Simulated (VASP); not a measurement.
# Pd (an interface model) in VASP: a series of runs

Runs on Pd (an interface model). Level: PBE. Tasks: relaxation of cell and atoms, single point.

Everything below comes from runs of VASP 6.6.1. Logs are shortened: lines on timing, memory, paths and dates and some standing lists are left out, and cuts for length are marked.

## 1. The crystal as given

The cell holds a interface, 5 atoms: a = 2.785 Å, b = 2.785 Å, c = 11.370 Å, α = 90.00°, β = 90.00°, γ = 120.00°.

The cell was built by a generator and needn't be a form met in nature.

## 2. Relaxation of cell and atoms, PBE

INCAR reads:

```
SYSTEM = Pd
ALGO     = Normal         ! electronic algorithm
EDIFF    = 1E-6           ! SCF threshold, eV
EDIFFG   = -0.01          ! ionic threshold
ENCUT    = 520            ! plane-wave cutoff, eV
GGA      = PE             ! functional
IBRION   = 2              ! ionic algorithm
ISIF     = 3              ! what is computed and relaxed
ISMEAR   = 1              ! smearing method
KPAR     = 2            
LASPH    = .TRUE.         ! aspherical terms in the spheres
LATTICE_CONSTRAINTS= .FALSE. .FALSE. .TRUE.
LCHARG   = .FALSE.        ! write CHGCAR
LREAL    = .FALSE.        ! projectors in reciprocal space
LWAVE    = .FALSE.        ! write WAVECAR
NELM     = 120            ! most SCF steps
NSW      = 90             ! ionic steps
PREC     = Accurate       ! precision mode
SIGMA    = 0.1            ! smearing width, eV
```

KPOINTS reads:

```
k-points
0
G
  19 19 7
  0 0 0
```

POSCAR reads:

```
Pd
1.0
    2.7849541900      0.0000000000      0.0000000000
   -1.3924771500      2.4118411400      0.0000000000
    0.0000000000      0.0000000000     11.3695287000
Pd
5
Direct
    0.0000000000      0.0000000000      0.0000000000
    0.3333330000      0.6666670000      0.1999999800
    0.6666670000      0.3333330000      0.3999999600
    0.0000000000      0.0000000000      0.5999999500
    0.3333330000      0.6666670000      0.7999999300
```

Potentials or basis: VASP PAW PBE potentials, release 64 (Pd).

Launch:

```console
$ cat potpaw_PBE.64/Pd/POTCAR > POTCAR
$ mpirun -np 2 vasp_std > vasp.out
```

OUTCAR:

```text
SYSTEM = Pd
   EDIFF = 1E-6
   EDIFFG = -0.01
   ENCUT = 520
   GGA = PE
   IBRION = 2
   ISIF = 3
   ISMEAR = 1
   LASPH = .TRUE.
   LREAL = .FALSE.
   NELM = 120
   NSW = 90
   PREC = Accurate

 ion  position               nearest neighbor table
   1  0.000  0.000  0.000-   2 2.78   5 2.78   2 2.78   2 2.78   5 2.78   5 2.78
   2  0.333  0.667  0.200-   3 2.78   1 2.78   3 2.78   1 2.78   1 2.78   3 2.78
   3  0.667  0.333  0.400-   2 2.78   2 2.78   4 2.78   4 2.78   4 2.78   2 2.78
   4  0.000  0.000  0.600-   5 2.78   3 2.78   5 2.78   5 2.78   3 2.78   3 2.78
   5  0.333  0.667  0.800-   4 2.78   1 2.78   4 2.78   4 2.78   1 2.78   1 2.78

  LATTYP: Found a hexagonal cell.
 ALAT       =     2.7849541900
 C/A-ratio  =     4.0824832024

  Lattice vectors:

 A1 = (   2.7849541900,   0.0000000000,   0.0000000000)
 A2 = (  -1.3924771500,   2.4118411400,   0.0000000000)
 A3 = (   0.0000000000,   0.0000000000,  11.3695287000)

Analysis of symmetry for initial positions (statically):
=====================================================================
 Subroutine PRICEL returns:
 Original cell was already a primitive cell.

 Routine SETGRP: Setting up the symmetry group for a
 hexagonal supercell.

 Subroutine GETGRP returns: Found 12 space group operations
 (whereof  6 operations were pure point group operations)
 out of a pool of 24 trial point group operations.

The static configuration has the point symmetry C_3v.
 The point group associated with its full space group is D_3d.

Analysis of symmetry for dynamics (positions and initial velocities):
=====================================================================
 Subroutine PRICEL returns:
 Original cell was already a primitive cell.

 Routine SETGRP: Setting up the symmetry group for a
 hexagonal supercell.

 Subroutine GETGRP returns: Found 12 space group operations
 (whereof  6 operations were pure point group operations)
 out of a pool of 24 trial point group operations.

The dynamic configuration has the point symmetry C_3v.
 The point group associated with its full space group is D_3d.

 Subroutine INISYM returns: Found 12 space group operations
 (whereof  6 operations are pure point group operations),
 and found     1 'primitive' translations

----------------------------------------------------------------------------------------

                                     Primitive cell

  volume of cell :      76.3676

  direct lattice vectors                    reciprocal lattice vectors
     2.784954190  0.000000000  0.000000000     0.359072334  0.207310511  0.000000000
    -1.392477150  2.411841140  0.000000000     0.000000000  0.414621006  0.000000000
     0.000000000  0.000000000 11.369528700     0.000000000  0.000000000  0.087954393

  length of vectors
     2.784954190  2.784954272 11.369528700     0.414621018  0.414621006  0.087954393

  position of ions in fractional coordinates (direct lattice)
     0.000000000  0.000000000  0.000000000
     0.333333000  0.666667000  0.199999980
     0.666667000  0.333333000  0.399999960
     0.000000000  0.000000000  0.599999950
     0.333333000  0.666667000  0.799999930

  ion indices of the primitive-cell ions
   primitive index   ion index
                 1           1
                 2           2
                 3           3
                 4           4
                 5           5

----------------------------------------------------------------------------------------

 KPOINTS: k-points

Automatic generation of k-mesh.
 Grid dimensions read from file:
 generate k-points for:   19   19    7

 Generating k-lattice:

  Cartesian coordinates                     Fractional coordinates (reciprocal lattice)
     0.018898544  0.010911080  0.000000000     0.052631579  0.000000000  0.000000000
     0.000000000  0.021822158  0.000000000     0.000000000  0.052631579  0.000000000
     0.000000000  0.000000000  0.012564913     0.000000000  0.000000000  0.142857143

  Length of vectors
     0.021822159  0.021822158  0.012564913

  Shift w.r.t. Gamma in fractional coordinates (k-lattice)
     0.000000000  0.000000000  0.000000000

 Subroutine IBZKPT returns following result:
 ===========================================

 Found    250 irreducible k-points:

 Following reciprocal coordinates:
            Coordinates               Weight
  0.000000  0.000000  0.000000      1.000000
  0.052632  0.000000  0.000000      6.000000
  0.105263  0.000000  0.000000      6.000000
  0.157895  0.000000  0.000000      6.000000
  0.210526 -0.000000  0.000000      6.000000
  0.263158 -0.000000  0.000000      6.000000
[... 16 lines left out ...]
  0.263158  0.105263  0.000000     12.000000
  0.315789  0.105263  0.000000     12.000000
 [... further k-points ...]
   k-points           NKPTS =    250   k-points in BZ     NKDIM =    250   number of bands    NBANDS=     30
   number of dos      NEDOS =    301   number of ions     NIONS =      5
   total plane-waves  NPLWV =  51840
   dimension x,y,z NGX =    24 NGY =   24 NGZ =   90
   dimension x,y,z NGXF=    48 NGYF=   48 NGZF=  180
   ions per type =               5
   NGX,Y,Z   is equivalent  to a cutoff of  14.33, 14.33, 13.16 a.u.
   NGXF,Y,Z  is equivalent  to a cutoff of  28.65, 28.65, 26.32 a.u.
 SYSTEM =  Pd
   PREC   = accura    normal or accurate (medium, high low for compatibility)
   ISTART =      0    job   : 0-new  1-cont  2-samecut
   ICHARG =      2    charge: 1-file 2-atom 10-const
   ISPIN  =      1    spin polarized calculation?
   LNONCOLLINEAR =      F non collinear calculations
   LSORBIT =      F    spin-orbit coupling
   LASPH  =      T    aspherical Exc in radial PAW
   ENCUT  =  520.0 eV  38.22 Ry    6.18 a.u.   5.18  5.18 21.14*2*pi/ulx,y,z
   NELM   =    120;   NELMIN=  2; NELMDL= -5     # of ELM steps
   EDIFF  = 0.1E-05   stopping-criterion for ELM
   LREAL  =      F    real-space projection
   EDIFFG = -.1E-01   stopping-criterion for IOM
   NSW    =     90    number of steps for IOM
   IBRION =      2    ionic relax: 0-MD 1-quasi-New 2-CG
   NFREE  =      1    steps in history (QN), initial steepest desc. (CG)
   ISIF   =      3    stress and relaxation
   ISYM   =      2    0-nonsym 1-usesym 2-fastsym
   POTIM  = 0.5000    time-step for ionic-motion
   TEBEG  =    0.0;   TEEND  =   0.0 temperature during run
   PSTRESS=    0.0 pullay stress
   NELECT =      50.0000    total number of electrons
   NUPDOWN=      -1.0000    fix difference up-down
   EMIN   =  10.00;   EMAX   =-10.00  energy-range for DOS
   EFERMI =   0.00;   METHOD = LEGACY
   ISMEAR =     1;   SIGMA  =   0.10  broadening in eV -4-tet -1-fermi 0-gaus
   EFERMI_NEDOS =   21; number of points for ismear=-14 and -15
   IALGO  =     38    algorithm
   IMIX   =      4    mixing-type and parameters
     AMIX     =   0.40;   BMIX     =  1.00
     AMIX_MAG =   1.60;   BMIX_MAG =  1.00
  volume/ion in A,a.u.               =      15.27       103.07
  Fermi-wavevector in a.u.,A,eV,Ry     =   1.421549  2.686338 27.494665  2.020801
  Thomas-Fermi vector in A             =   2.542347
   LORBIT       =      0    0 simple, 1 ext, 2 COOP (PROOUT), +10 PAW based schemes
   GGA     = PE    functional components
   LHFCALC =     F    Hartree Fock is set to
   AEXX    =    0.0000 exact exchange contribution
   IVDW    =     0    specifies the selected vdW correction
   LEPSILON=     F    determine dielectric tensor
   LRPA    =     F    only Hartree local field effects (RPA)
 conjugate gradient relaxation of ions
 non-spin polarized calculation
 Methfessel and Paxton  Order N= 1 SIGMA  =   0.10
  energy-cutoff  :      520.00
  volume of cell :       76.37
 maximum number of plane-waves:      2083
 NGX is ok and might be reduce to    24
   NGX = 11   NGY = 11   NGZ = 43

--------------------------------------- Ionic step        1  -------------------------------------------

 number of electron      50.0000001 magnetization

 Free energy of the ion-electron system (eV)
  ---------------------------------------------------
  ext. energy  EPLUGINS =         0.00000000
  ---------------------------------------------------
  free energy    TOTEN  =       -26.01827168 eV

  energy without entropy =      -26.01763581  energy(sigma->0) =      -26.01805972

------------------------ aborting loop because EDIFF is reached ----------------------------------------

  FORCE on cell =-STRESS in cart. coord.  units (eV):
  Direction    XX          YY          ZZ          XY          YZ          ZX
  --------------------------------------------------------------------------------------
  -------------------------------------------------------------------------------------
  Total        0.0264349      0.0264349      0.5661158     -0.0000000      0.0000000     -0.0000000
  in kB        0.5545986      0.5545986     11.8769958     -0.0000000      0.0000000     -0.0000000
  external PRESSURE =       4.3287310 kB  Pullay stress =       0.0000000 kB
[... 141 lines left out ...]
  energy  without entropy=      -26.0199565040  energy(sigma->0) =      -26.02058209

--------------------------------------- Ionic step        5  -------------------------------------------

 number of electron      50.0000007 magnetization

 Free energy of the ion-electron system (eV)
  ---------------------------------------------------
  ext. energy  EPLUGINS =         0.00000000
  ---------------------------------------------------
  free energy    TOTEN  =       -26.02120243 eV

  energy without entropy =      -26.02041249  energy(sigma->0) =      -26.02093911

 E-fermi :   9.1356     XC(G=0): -12.9392

 val. band max:        9.1352075769   @ k =   0.2105  -0.0000   0.2857
 cond. band min:       9.1360244071   @ k =   0.4211  -0.0000   0.2857
 fundamental gap:      0.0008168301
 Fermi energy:         9.1356473092

 k-point     1 :       0.0000    0.0000    0.0000
  band No.  band energies     occupation
      1       2.2929      2.00000
      2       3.5032      2.00000
      3       3.5061      2.00000
      4       4.1727      2.00000
      5       4.2070      2.00000
      6       6.2453      2.00000
[... 781 lines left out ...]
     29      14.0678      0.00000
     30      14.5675      0.00000

 [... further k-points ...]

------------------------ aborting loop because EDIFF is reached ----------------------------------------

  FORCE on cell =-STRESS in cart. coord.  units (eV):
  Direction    XX          YY          ZZ          XY          YZ          ZX
  --------------------------------------------------------------------------------------
  -------------------------------------------------------------------------------------
  Total       -0.2411821     -0.2411821      0.0166687      0.0000000      0.0000000      0.0000000
  in kB       -5.0371771     -5.0371774      0.3481315      0.0000001      0.0000000      0.0000000
  external PRESSURE =      -3.2420743 kB  Pullay stress =       0.0000000 kB
[... 20 lines left out ...]
  FREE ENERGIE OF THE ION-ELECTRON SYSTEM (eV)
  ---------------------------------------------------
  free  energy   TOTEN  =       -26.0212024262 eV

  energy  without entropy=      -26.0204124885  energy(sigma->0) =      -26.02093911

 reached required accuracy - stopping structural energy minimisation
```

Wall time 13 min (2 MPI ranks of Intel Xeon Platinum 8488C (Sapphire Rapids), shared host); peak memory 0.52 GiB.

Results:

```
Free energy                            : -26.0212 eV
Relaxed volume                         : 15.34 Å³/atom
Relaxed cell                           : a = 2.785 Å, b = 2.785 Å, c = 11.421 Å, α = 90.00°, β = 90.00°, γ = 120.00°
Space group after relaxing (to 0.05 Å) : P-3m1 (No. 164)
Energy gained by relaxing              : 0.6 meV/atom
Ionic steps                            : 5
Pressure after relaxing                : -0.3 GPa
Largest force after relaxing           : 0.004 eV/Å
```

Forces in eV/Å, atoms in the order of the input:
```
Pd   0.000  0.000 -0.003
Pd   0.000  0.000 -0.004
Pd   0.000  0.000  0.000
Pd   0.000  0.000  0.004
Pd   0.000  0.000  0.003
```

Stress tensor (GPa, compression positive):
```
-0.50  0.00  0.00
 0.00 -0.50  0.00
 0.00  0.00  0.03
```

The path:
```csv
step,energy change (eV),largest force (eV/Å),pressure (GPa),volume (Å³)
1,0.0000,0.0842,0.43,76.37
2,-0.0022,0.0567,-0.48,76.78
3,-0.0022,0.0550,-0.53,76.81
4,-0.0026,0.0364,-0.47,76.78
5,-0.0029,0.0035,-0.32,76.71
```

Final structure:
```
Pd
1.0
     2.78495    0.00000    0.00000
    -1.39248    2.41184    0.00000
     0.00000    0.00000   11.42094
Pd
5
Direct
  0.00000 0.00000 0.00080
  0.33333 0.66667 0.20120
  0.66667 0.33333 0.40000
  0.00000 0.00000 0.59880
  0.33333 0.66667 0.79920
```

Levels at points of the mesh, in eV from the Fermi level:
```tsv
k point	band 22	band 23	band 24	band 25	band 26	band 27	band 28	band 29
(0.00, 0.00, 0.00)	-1.08	-1.01	-1.01	-0.34	-0.34	-0.29	-0.26	-0.18
```

Caveat: the bands computed are all filled at some k points, so no gap is given.

(Part 1 of 2 ends here.)
